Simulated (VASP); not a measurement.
GaN, 4 atoms in the cell. The typed cell holds 4 atoms: a = 3.282 Å, b = 3.263 Å, c = 5.268 Å, α = 90.36°, β = 89.49°, γ = 120.75°. The cell was built by a generator and needn't be a form met in nature.

| Property | Result |
| --- | --- |
| Program | VASP 6.6.1 |
| Task | single point |
| Functional | PBE |
| Potentials or basis | VASP PAW PBE potentials, release 64 (Ga_d, N) |
| Cutoff | 520 eV |
| k mesh | 5 × 5 × 3 |
| Occupations | fermi-dirac, width 0.1 eV |
| Spin | no spin polarisation |
| Dipole correction | no |
| Further INCAR settings | ALGO = Normal; EDIFF = 1e-06; NBANDS = 26 |

Potentials or basis: VASP PAW PBE potentials, release 64 (Ga_d, N).

The run is started by

```sh
$ cat potpaw_PBE.64/Ga_d/POTCAR potpaw_PBE.64/N/POTCAR > POTCAR
$ mpirun -np 1 vasp_std > vasp.out
```

Hardware: 1 thread of Intel(R) Xeon(R) 6975P-C (Granite Rapids), with other jobs on the host.

Q: Estimate the wall time of this run.

A: Run time: 16 s on 1 thread of Intel(R) Xeon(R) 6975P-C (Granite Rapids), on a shared host, peak memory 0.18 GiB. Counts: scf iterations 14, k points 38.
